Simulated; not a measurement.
# RaF2 (fluorite): how the settings move a single-point run

Aim: see which settings change the result for RaF2 (fluorite), by how much, and at what cost.

Method: reference: DFT PBE, scalar-relativistic, plane waves, PAW.

## Step 1: The starting structure

Symmetry: Fm-3m, No. 225, cubic system. Conventional cell: a = 6.368 Å, b = 6.368 Å, c = 6.368 Å, α = 90.00°, β = 90.00°, γ = 90.00°. Ra (site symmetry m-3m) has 8 F at 2.76 Å as nearest neighbours. F (site symmetry -43m) has 4 Ra at 2.76 Å as nearest neighbours.

Structure file:

```
Ra F
1.0
     0.00000    3.18400    3.18400
     3.18400    0.00000    3.18400
     3.18400    3.18400    0.00000
Ra F
1 2
Direct
  0.00000 0.00000 0.00000
  0.25000 0.25000 0.25000
  0.75000 0.75000 0.75000
```

## Step 2: Baseline

input.yaml

```yaml
crystal:
  lattice:
    - [0.0, 3.1840005424, 3.1840005424]
    - [3.1840005424, 0.0, 3.1840005424]
    - [3.1840005424, 3.1840005424, 0.0]
  atoms:
    - { symbol: Ra, position: [0.0, 0.0, 0.0] }
    - { symbol: F, position: [0.25, 0.25, 0.25] }
    - { symbol: F, position: [0.75, 0.75, 0.75] }
basis:
  ecutwfc: 600
  ecutrho_ratio: 5
kpoints:
  mp_grid: { grid: [6, 6, 6] }
hamiltonian:
  xc: pbe
scf:
  occupations: { method: gaussian, width: 0.05 }
output:
  forces: true
  stress: true
  eigenvalues: true
```

On the command line:

```sh
$ dft run input.yaml --threads 4 --pin off --max-ram 6144MiB --backend cpu --events-out ev --progress --plain --runs-dir out
```

The main lines of its log:

```text
[...]
Basis set: ecut = 600 eV, 2109 PW (Γ), exchange–correlation on 90×90×90 points (8 copies of the dense FFT grid, shifted against one another)
[...]
k-points: 16 of 216
[...]
SCF iter   1: F=—  HF=-16988.394558 eV  |F-HF|=—  |Δ(HF+E_count)|=         —  Δρ=2.17e-1  dr2=2.91e1  ethr=3.10e-3  ⟨swp⟩=10.2  Hψ=2307  notcnv=0
preconditioner: auto → none  [insulator: Δε(μ)=2.565 eV  Ē_g=12.956 eV  σ=0.050 eV  W_gap=1.00  n_scr=14 (ndim 8)  ℏωp=21.7 eV  f_vac=0.027  D(μ)=0.00/eV (n_scr^D=0)  ε∞_Penn≈3.8]
SCF iter   2: F=—  HF=-16984.902296 eV  |F-HF|=—  |Δ(HF+E_count)|=    3.49e0  Δρ=1.81e-1  dr2=1.34e1  ethr=3.10e-3  ⟨swp⟩=6.0  Hψ=1116  notcnv=0  defer=1
[...]
SCF iter   8: F=—  HF=-16980.714753 eV  |F-HF|=—  |Δ(HF+E_count)|=   9.31e-7  Δρ=2.84e-5  dr2=5.36e-7  ethr=1.66e-8  ⟨swp⟩=2.0  Hψ=431  notcnv=0
SCF iter   9: F=-16980.714753 eV  HF=-16980.714753 eV  |F-HF|=1.34e-8  |Δ(HF+E_count)|=   1.32e-7  Δρ=4.85e-6  dr2=1.57e-8  ethr=2.94e-10  ⟨swp⟩=8.6  Hψ=1964  notcnv=0
[...]
SCF converged after 9 iterations
Free energy (F): -16980.714753 eV
[...]
E sigma→0 (E₀):  -16980.714753 eV
Fermi energy:    7.805143 eV
[...]
  P = ⅓ Tr σ = 1.8711 GPa (18.711 kbar)
[...]
```

Wall time 1.1 s (4 threads of Arm Neoverse V1, shared host); peak memory 0.48 GiB.

## Step 3: Variant: basis.precision f64, mp_grid.grid [4, 4, 4], eigensolver.kind davidson, dr2_threshold 1.0e-09

input.yaml: that of step 2 with these lines changed.

```diff
@@ -12,4 +12,5 @@
   ecutrho_ratio: 5
+  precision: f64
 kpoints:
-  mp_grid: { grid: [6, 6, 6] }
+  mp_grid: { grid: [4, 4, 4] }
 hamiltonian:
@@ -18,2 +19,4 @@
   occupations: { method: gaussian, width: 0.05 }
+  eigensolver: { kind: davidson }
+  convergence: { dr2_threshold: 1.0e-09 }
 output:
@@ -21,2 +24,5 @@
   stress: true
-  eigenvalues: true
+  write_density: true
+  write_potential: true
+  elf: true
+  volumetric_format: npy
```

On the command line:

```sh
$ dft run input.yaml --threads 4 --pin off --max-ram 6144MiB --backend cpu --events-out ev --progress --plain --runs-dir out
```

What it wrote:

```text
Warning: output.stress: scf.convergence.dr2_threshold = 1e-9 eV is looser than the 3e-10 eV advised for a printed stress (1e-10 eV for each atom of the cell: 3). What an SCF threshold leaves in a stress goes as its square root, and in the free energy as the threshold itself, and one threshold admits the most on a small cell: of the crystals measured, under no hybrid functional and no lock of the moments, on runs that ended without the residual-converged pass, on stresses that held no estimate of that error, the worst erred by over 100 MPa in a component at 1e-7 eV an atom and by under 5 at 1e-10. Set scf.convergence.dr2_threshold to 3e-10 eV or tighter. The threshold is an SCF's pass mark: one that does not reach it within its budget of iterations ends unconverged, or closes short of it on a stop that the run arms, and scf.convergence.dr2_threshold's page says what that costs each kind of run
Warning: RAYON_NUM_THREADS=4 ignored (pool sized by the plan → 4); use --threads N
Engine: dft, aarch64-unknown-linux-gnu
Pseudopotentials: kind: paw
Pseudopotential: Ra, paw, valence charge 20, recommended cutoff 540 eV (normal), Ra.paw
Pseudopotential: F, paw, valence charge 7, recommended cutoff 420 eV (normal), F.paw
Functional definition: PBE
  parameter kappa = 0.804
  parameter beta = 0.06672455060314922
  exchange = pbe_x(kappa = kappa, mu = beta*pi^2/3)
  correlation = pbe_c(beta = beta)
Crystal: 3 atoms, lattice volume = 64.558 Å³
Basis set: ecut = 600 eV, 2109 PW (Γ), exchange–correlation on 90×90×90 points (8 copies of the dense FFT grid, shifted against one another)
Bands: 21, of which v1, the nominal top of the filled ones, is band 17 counted from 1 (16 counted from 0)
Symmetry: 48 space group operations
Space group: Fm-3m (ITA 225), of the structure as read, at distance tolerance 4.0e-5 Å
k-points: 8 of 64
Non-local potential: Ra, projectors of the file, l = 0: 3, l = 1: 3, l = 2: 3, l = 3: 3
Non-local potential: F, projectors of the file, l = 0: 2, l = 1: 2, l = 2: 1
PAW form: soft (Blöchl's): semilocal exchange-correlation on the pseudo side does not see the compensation charge
PAW one-centre angular grid: Ra, 590 points (default); XC on 64 Gauss nodes
PAW one-centre angular grid: F, 110 points (default); XC on 64 Gauss nodes
Initial density: superposition of atomic densities (chi_scale 0.1, normalization cell, long waves kept (reshape's long-wave potential 0.00 eV rms))
Initial wavefunctions: pseudopotential atomic-orbital guess
Functional: x = pbe(κ = 0.804, μ = 0.2195149727645171), c = pbe(β = 0.06672455060314922)
SCF iter   1: F=—  HF=-16988.230441 eV  |F-HF|=—  |Δ(HF+E_count)|=         —  Δρ=2.16e-1  dr2=2.84e1  ethr=1.00e-1  ⟨swp⟩=7.9  Hψ=590  notcnv=0
preconditioner: auto → none  [insulator: Δε(μ)=2.511 eV  Ē_g=13.064 eV  σ=0.050 eV  W_gap=1.00  n_scr=14 (ndim 8)  ℏωp=21.7 eV  f_vac=0.027  D(μ)=0.00/eV (n_scr^D=0)  ε∞_Penn≈3.8]
SCF iter   2: F=—  HF=-16984.722356 eV  |F-HF|=—  |Δ(HF+E_count)|=    3.51e0  Δρ=1.79e-1  dr2=1.31e1  ethr=8.36e-2  ⟨swp⟩=4.9  Hψ=529  notcnv=0  defer=2
iter 3 solved again at ethr=1.33e-3 eV; its pass at ethr=3.87e-2 eV (dr2=4.52e-1 eV) is discarded
SCF iter   3: F=—  HF=-16980.749159 eV  |F-HF|=—  |Δ(HF+E_count)|=    3.97e0  Δρ=2.76e-2  dr2=4.53e-1  ethr=1.33e-3  ⟨swp⟩=4.9  Hψ=821  notcnv=0  defer=3
SCF iter   4: F=—  HF=-16980.730956 eV  |F-HF|=—  |Δ(HF+E_count)|=   1.82e-2  Δρ=1.45e-2  dr2=9.41e-2  ethr=1.33e-3  ⟨swp⟩=4.4  Hψ=476  notcnv=0  defer=2
SCF iter   5: F=—  HF=-16980.713622 eV  |F-HF|=—  |Δ(HF+E_count)|=   1.73e-2  Δρ=1.27e-3  dr2=7.13e-4  ethr=2.77e-4  ⟨swp⟩=4.1  Hψ=444  notcnv=0  defer=1
SCF iter   6: F=—  HF=-16980.714693 eV  |F-HF|=—  |Δ(HF+E_count)|=   1.07e-3  Δρ=4.18e-4  dr2=3.91e-5  ethr=2.10e-6  ⟨swp⟩=4.8  Hψ=525  notcnv=0  defer=1
SCF iter   7: F=—  HF=-16980.714700 eV  |F-HF|=—  |Δ(HF+E_count)|=   7.33e-6  Δρ=1.47e-4  dr2=5.94e-6  ethr=1.15e-7  ⟨swp⟩=3.5  Hψ=376  notcnv=0  defer=1
SCF iter   8: F=—  HF=-16980.714699 eV  |F-HF|=—  |Δ(HF+E_count)|=   1.39e-6  Δρ=2.05e-5  dr2=2.08e-7  ethr=1.75e-8  ⟨swp⟩=3.1  Hψ=391  notcnv=0  defer=1
SCF iter   9: F=—  HF=-16980.714699 eV  |F-HF|=—  |Δ(HF+E_count)|=   2.18e-8  Δρ=2.20e-6  dr2=2.63e-9  ethr=6.11e-10  ⟨swp⟩=4.4  Hψ=465  notcnv=0  defer=1
SCF iter  10: F=-16980.714699 eV  HF=-16980.714699 eV  |F-HF|=4.04e-10  |Δ(HF+E_count)|=   1.59e-9  Δρ=8.71e-7  dr2=4.56e-10  ethr=7.75e-12  ⟨swp⟩=4.8  Hψ=489  notcnv=0  defer=1
SCF 1 converged in 10 iterations: F = -16980.714699 eV  dr2 = 4.56e-10
  Residual-converged pass: ⟨swp⟩=6.5  Hψ=806  notcnv=0  max |occ|·‖R‖ = 9.0e-9 eV (tolerance 1.0e-8 eV)  dr2=4.32e-10  dr2_onsite=1.11e-11  max |Δocc| = 0.0e0
SCF converged after 10 iterations
Free energy (F): -16980.714699 eV
Harris-Foulkes:  -16980.714699 eV  (|F-HF|=4.04e-10)
Internal energy: -16980.714699 eV  (E = F + TS)
E sigma→0 (E₀):  -16980.714699 eV
Fermi energy:    7.818857 eV
--- Per-component energies (eV) ---
  E_band       = -595.891359
  E_kinetic    = 740.580968
  E_local      = -4095.474975  (includes V_loc(G=0)·N_el)
  E_nonlocal   = 632.369673
  E_hartree    = 1541.450633
  E_xc         = -760.455112
  E_vxc        = -402.479758  (∫ρ·V_xc dr)
  E_paw        = -11829.183743  (= ΣΔE_a)
  E_vpaw       = -553.788484  (= ΣTr[D̂ρ^β])
  E_aug_tail   = 0.000378  (compensation charges beyond the density's cutoff)
  E_ewald      = -3210.002522
  E_smearing   = -0.000000  (= −TS)
  E_closure    = 0.000000  (closes the sum)
  Σ components = -16980.714699   (vs F -16980.714699, Δ=0.00e0)
--- Forces (eV/Å), atoms counted from 1 ---
  atom   1  Ra    -0.00000000     0.00000000     0.00000000
  atom   2  F     -0.00000000     0.00000000    -0.00000000
  atom   3  F     -0.00000000     0.00000000     0.00000000
  max |Σ_I F_I| component: 2.31e-17 eV/Å
--- Stress (GPa, compression-positive) ---
        1.871601       0.000000      -0.000000
        0.000000       1.871601       0.000000
        0.000000      -0.000000       1.871601
  P = ⅓ Tr σ = 1.8716 GPa (18.716 kbar)
--- Band table (eV; the first three rows and the last of 8) ---
  k-point 0: bands = ["-53.8232", "-53.8232", "-53.8188", "-53.8188", "-53.8188", "-20.0007", "-14.2767", "-14.2225", "-1.5561", "-1.5561", "-1.5561", "3.3371", "3.3371", "3.3371", "4.6167", "4.6167", "4.6167", "10.8508", "14.5923", "14.5923", "16.7044"]
  k-point 1: bands = ["-53.8232", "-53.8232", "-53.8188", "-53.8188", "-53.8188", "-19.9484", "-14.3445", "-14.2623", "-1.7344", "-1.6717", "-1.6717", "3.5416", "3.5416", "3.8979", "4.2758", "4.6117", "4.6117", "12.1723", "14.4315", "14.4315", "15.7974"]
  k-point 2: bands = ["-53.8232", "-53.8232", "-53.8188", "-53.8188", "-53.8188", "-19.8946", "-14.4113", "-14.3053", "-1.8826", "-1.7786", "-1.7786", "3.6978", "3.6978", "3.9982", "4.4962", "4.6540", "4.6540", "13.7852", "14.0716", "14.3826", "14.3826"]
  k-point 7: bands = ["-53.8232", "-53.8232", "-53.8188", "-53.8188", "-53.8187", "-19.8587", "-14.3941", "-14.3941", "-2.1195", "-1.7805", "-1.7805", "3.4850", "4.3828", "4.4241", "4.4394", "4.4890", "4.4890", "12.3033", "15.0247", "15.1395", "15.1395"]
```

Run time: 0.95 s. Hardware: 4 threads of Arm Neoverse V1, shared host; peak memory 0.45 GiB.

Changing the arithmetic precision, k-point mesh, solver and convergence setting moves the energy by 0.0 meV/atom, and the gap on the mesh goes from 6.09 to 6.07 eV. Sampling errors of the energy have no fixed sign. A gap read on a mesh depends on which points the mesh holds, and a coarse mesh shifts the density too.

## Step 4: Changing settings: preconditioner kerker_dos

input.yaml: that of step 2 with these lines changed.

```diff
@@ -18,2 +18,3 @@
   occupations: { method: gaussian, width: 0.05 }
+  mixing: { preconditioner: kerker_dos }
 output:
@@ -21,2 +22 @@
   stress: true
-  eigenvalues: true
```

On the command line:

```sh
$ dft run input.yaml --threads 4 --pin off --max-ram 6144MiB --backend cpu --events-out ev --progress --plain --runs-dir out
```

What it wrote:

```text
Warning: RAYON_NUM_THREADS=4 ignored (pool sized by the plan → 4); use --threads N
[... 9 set-up lines as earlier in the session ...]
Crystal: 3 atoms, lattice volume = 64.558 Å³
Basis set: ecut = 600 eV, 2109 PW (Γ), exchange–correlation on 90×90×90 points (8 copies of the dense FFT grid, shifted against one another)
Bands: 21, of which v1, the nominal top of the filled ones, is band 17 counted from 1 (16 counted from 0)
[... 2 set-up lines as earlier in the session ...]
k-points: 16 of 216
[... 8 set-up lines as earlier in the session ...]
SCF iter   1: F=—  HF=-16988.394558 eV  |F-HF|=—  |Δ(HF+E_count)|=         —  Δρ=2.17e-1  dr2=2.91e1  ethr=3.10e-3  ⟨swp⟩=10.2  Hψ=2307  notcnv=0
SCF iter   2: F=—  HF=-16984.902296 eV  |F-HF|=—  |Δ(HF+E_count)|=    3.49e0  Δρ=1.81e-1  dr2=1.34e1  ethr=3.10e-3  ⟨swp⟩=6.0  Hψ=1116  notcnv=0  defer=1
SCF iter   3: F=—  HF=-16980.755868 eV  |F-HF|=—  |Δ(HF+E_count)|=    4.15e0  Δρ=2.76e-2  dr2=4.59e-1  ethr=3.10e-3  ⟨swp⟩=4.3  Hψ=868  notcnv=0
SCF iter   4: F=—  HF=-16980.732437 eV  |F-HF|=—  |Δ(HF+E_count)|=   2.34e-2  Δρ=1.46e-2  dr2=9.40e-2  ethr=1.35e-3  ⟨swp⟩=3.5  Hψ=762  notcnv=0
SCF iter   5: F=—  HF=-16980.713996 eV  |F-HF|=—  |Δ(HF+E_count)|=   1.84e-2  Δρ=1.22e-3  dr2=8.49e-4  ethr=2.76e-4  ⟨swp⟩=3.2  Hψ=663  notcnv=0
SCF iter   6: F=—  HF=-16980.714701 eV  |F-HF|=—  |Δ(HF+E_count)|=   7.04e-4  Δρ=3.00e-4  dr2=4.23e-5  ethr=2.50e-6  ⟨swp⟩=2.0  Hψ=551  notcnv=0
SCF iter   7: F=—  HF=-16980.714754 eV  |F-HF|=—  |Δ(HF+E_count)|=   5.34e-5  Δρ=9.33e-5  dr2=5.65e-6  ethr=1.24e-7  ⟨swp⟩=2.3  Hψ=487  notcnv=0
SCF iter   8: F=—  HF=-16980.714753 eV  |F-HF|=—  |Δ(HF+E_count)|=   9.32e-7  Δρ=2.84e-5  dr2=5.36e-7  ethr=1.66e-8  ⟨swp⟩=2.0  Hψ=432  notcnv=0
SCF iter   9: F=-16980.714753 eV  HF=-16980.714753 eV  |F-HF|=1.34e-8  |Δ(HF+E_count)|=   1.32e-7  Δρ=4.85e-6  dr2=1.58e-8  ethr=2.94e-10  ⟨swp⟩=5.0  Hψ=1240  notcnv=0
SCF 1 converged in 9 iterations: F = -16980.714753 eV  dr2 = 1.58e-8
SCF converged after 9 iterations
Free energy (F): -16980.714753 eV
Harris-Foulkes:  -16980.714753 eV  (|F-HF|=1.34e-8)
Internal energy: -16980.714753 eV  (E = F + TS)
E sigma→0 (E₀):  -16980.714753 eV
Fermi energy:    7.805143 eV
--- Per-component energies (eV) ---
  E_band       = -595.894279
  E_kinetic    = 740.581119
  E_local      = -4095.476428  (includes V_loc(G=0)·N_el)
  E_nonlocal   = 632.370350
  E_hartree    = 1541.451575
  E_xc         = -760.454988
  E_vxc        = -402.479595  (∫ρ·V_xc dr)
  E_paw        = -11829.184238  (= ΣΔE_a)
  E_vpaw       = -553.788914  (= ΣTr[D̂ρ^β])
  E_aug_tail   = 0.000378  (compensation charges beyond the density's cutoff)
  E_ewald      = -3210.002522
  E_smearing   = -0.000000  (= −TS)
  E_closure    = -0.000000  (closes the sum)
  Σ components = -16980.714753   (vs F -16980.714753, Δ=0.00e0)
--- Forces (eV/Å), atoms counted from 1 ---
  atom   1  Ra    -0.00000000     0.00000000     0.00000000
  atom   2  F     -0.00000000    -0.00000000     0.00000000
  atom   3  F     -0.00000000    -0.00000000     0.00000000
  max |Σ_I F_I| component: 3.70e-17 eV/Å
--- Stress (GPa, compression-positive) ---
        1.871136      -0.000000      -0.000000
       -0.000000       1.871136      -0.000000
        0.000000       0.000000       1.871136
  P = ⅓ Tr σ = 1.8711 GPa (18.711 kbar)
```

It took 1.1 s on 4 threads of Arm Neoverse V1, shared host; peak memory 0.48 GiB.

Energy and cycle count are those of the reference, so the change (mixing) left the result and the number of cycles as they were.

## Step 5: Changed: mp_grid.grid [9, 9, 9], lower_state_search standard

input.yaml: that of step 2 with these lines changed.

```diff
@@ -13,3 +13,3 @@
 kpoints:
-  mp_grid: { grid: [6, 6, 6] }
+  mp_grid: { grid: [9, 9, 9] }
 hamiltonian:
@@ -18,2 +18,3 @@
   occupations: { method: gaussian, width: 0.05 }
+  lower_state_search: standard
 output:
@@ -21,2 +22 @@
   stress: true
-  eigenvalues: true
```

On the command line:

```sh
$ dft run input.yaml --threads 4 --pin off --max-ram 6144MiB --backend cpu --events-out ev --progress --plain --runs-dir out
```

What it wrote:

```text
Warning: RAYON_NUM_THREADS=4 ignored (pool sized by the plan → 4); use --threads N
[... 9 set-up lines as earlier in the session ...]
Crystal: 3 atoms, lattice volume = 64.558 Å³
Basis set: ecut = 600 eV, 2109 PW (Γ), exchange–correlation on 90×90×90 points (8 copies of the dense FFT grid, shifted against one another)
Bands: 21, of which v1, the nominal top of the filled ones, is band 17 counted from 1 (16 counted from 0)
[... 2 set-up lines as earlier in the session ...]
k-points: 35 of 729
[... 8 set-up lines as earlier in the session ...]
SCF iter   1: F=—  HF=-16988.394483 eV  |F-HF|=—  |Δ(HF+E_count)|=         —  Δρ=2.17e-1  dr2=2.91e1  ethr=3.10e-3  ⟨swp⟩=10.2  Hψ=5090  notcnv=0
preconditioner: auto → none  [insulator: Δε(μ)=2.524 eV  Ē_g=12.956 eV  σ=0.050 eV  W_gap=1.00  n_scr=14 (ndim 8)  ℏωp=21.7 eV  f_vac=0.027  D(μ)=0.00/eV (n_scr^D=0)  ε∞_Penn≈3.8]
SCF iter   2: F=—  HF=-16984.900502 eV  |F-HF|=—  |Δ(HF+E_count)|=    3.49e0  Δρ=1.81e-1  dr2=1.34e1  ethr=3.10e-3  ⟨swp⟩=6.5  Hψ=2603  notcnv=0  defer=2
SCF iter   3: F=—  HF=-16980.755750 eV  |F-HF|=—  |Δ(HF+E_count)|=    4.14e0  Δρ=2.76e-2  dr2=4.60e-1  ethr=3.10e-3  ⟨swp⟩=4.5  Hψ=1949  notcnv=0  defer=1
SCF iter   4: F=—  HF=-16980.732775 eV  |F-HF|=—  |Δ(HF+E_count)|=   2.30e-2  Δρ=1.47e-2  dr2=9.52e-2  ethr=1.35e-3  ⟨swp⟩=2.7  Hψ=1582  notcnv=0
SCF iter   5: F=—  HF=-16980.714002 eV  |F-HF|=—  |Δ(HF+E_count)|=   1.88e-2  Δρ=1.22e-3  dr2=8.55e-4  ethr=2.80e-4  ⟨swp⟩=3.1  Hψ=1462  notcnv=0
SCF iter   6: F=—  HF=-16980.714711 eV  |F-HF|=—  |Δ(HF+E_count)|=   7.08e-4  Δρ=3.01e-4  dr2=4.29e-5  ethr=2.51e-6  ⟨swp⟩=2.0  Hψ=1206  notcnv=0
SCF iter   7: F=—  HF=-16980.714753 eV  |F-HF|=—  |Δ(HF+E_count)|=   4.28e-5  Δρ=9.34e-5  dr2=5.66e-6  ethr=1.26e-7  ⟨swp⟩=2.4  Hψ=1103  notcnv=0
SCF iter   8: F=—  HF=-16980.714753 eV  |F-HF|=—  |Δ(HF+E_count)|=   9.21e-7  Δρ=2.89e-5  dr2=5.52e-7  ethr=1.67e-8  ⟨swp⟩=2.0  Hψ=945  notcnv=0
SCF iter   9: F=-16980.714752 eV  HF=-16980.714752 eV  |F-HF|=1.30e-8  |Δ(HF+E_count)|=   1.35e-7  Δρ=4.77e-6  dr2=1.53e-8  ethr=2.94e-10  ⟨swp⟩=5.0  Hψ=2722  notcnv=0
SCF 1 converged in 9 iterations: F = -16980.714752 eV  dr2 = 1.53e-8
SCF converged after 9 iterations
Free energy (F): -16980.714752 eV
Harris-Foulkes:  -16980.714752 eV  (|F-HF|=1.30e-8)
Internal energy: -16980.714752 eV  (E = F + TS)
E sigma→0 (E₀):  -16980.714752 eV
Fermi energy:    7.816337 eV
--- Per-component energies (eV) ---
  E_band       = -595.894249
  E_kinetic    = 740.581063
  E_local      = -4095.476332  (includes V_loc(G=0)·N_el)
  E_nonlocal   = 632.370360
  E_hartree    = 1541.451503
  E_xc         = -760.454976
  E_vxc        = -402.479581  (∫ρ·V_xc dr)
  E_paw        = -11829.184226  (= ΣΔE_a)
  E_vpaw       = -553.788902  (= ΣTr[D̂ρ^β])
  E_aug_tail   = 0.000378  (compensation charges beyond the density's cutoff)
  E_ewald      = -3210.002522
  E_smearing   = -0.000000  (= −TS)
  E_closure    = -0.000000  (closes the sum)
  Σ components = -16980.714752   (vs F -16980.714752, Δ=0.00e0)
--- Forces (eV/Å), atoms counted from 1 ---
  atom   1  Ra    -0.00000000     0.00000000    -0.00000000
  atom   2  F      0.00000000     0.00000000     0.00000000
  atom   3  F      0.00000000    -0.00000000     0.00000000
  max |Σ_I F_I| component: 3.24e-17 eV/Å
--- Stress (GPa, compression-positive) ---
        1.871142      -0.000000       0.000000
        0.000000       1.871142       0.000000
       -0.000000      -0.000000       1.871142
  P = ⅓ Tr σ = 1.8711 GPa (18.711 kbar)
```

It took 1.8 s on 4 threads of Arm Neoverse V1, shared host; peak memory 0.53 GiB.

Changing the k-point mesh and search for lower states moves the energy by 0.0 meV/atom, and the gap on the mesh goes from 6.09 to 6.07 eV. A gap read on a mesh depends on which points the mesh holds, and a coarse mesh shifts the density too. Cost: 1.8 s against 1.1 s.

## Step 6: Side by side

```tsv
run	ending	energy change	pressure (GPa)	gap (eV)	force (eV/Å)	cycles	time
reference	converged	0	1.9	6.09	0.00	9	1.1 s
1: basis.precision f64, mp_grid.grid [4, 4, 4], eigensolver.kind davidson, dr2_threshold 1.0e-09	converged	0.0 meV/atom	1.9	6.07	0.00	10	0.95 s
2: preconditioner kerker_dos	converged	0.0 meV/atom	1.9	6.09	0.00	9	1.1 s
3: mp_grid.grid [9, 9, 9], lower_state_search standard	converged	0.0 meV/atom	1.9	6.07	0.00	9	1.8 s
```

Times don't compare one to one where runs were asked for different outputs or read a saved state (see the inputs); cycles may leave out searches for a lower state.

Residual by cycle in the longest SCF loop of each run; runs are numbered as in the table. The quantity is the density residual dr2, in eV.

```tsv
cycle	reference	run 1	run 2	run 3
1	29.1	28.4	29.1	29.1
2	13.4	13.1	13.4	13.4
3	0.459	0.453	0.459	0.46
4	0.094	0.0941	0.094	0.0952
5	8.5e-4	7.1e-4	8.5e-4	8.5e-4
6	4.2e-5	3.9e-5	4.2e-5	4.3e-5
7	5.7e-6	5.9e-6	5.7e-6	5.7e-6
8	5.4e-7	2.1e-7	5.4e-7	5.5e-7
9	1.6e-8	2.6e-9	1.6e-8	1.5e-8
10	-	4.6e-10	-	-
```

What this shows: Of the converged runs whose energies compare with the reference's, none moves it noticeably. The gap of the reference lacks spin-orbit coupling, though the cell holds Ra.

These are semilocal Kohn-Sham gaps, which aren't the measured quantity. Such gaps usually fall short of the measured ones.
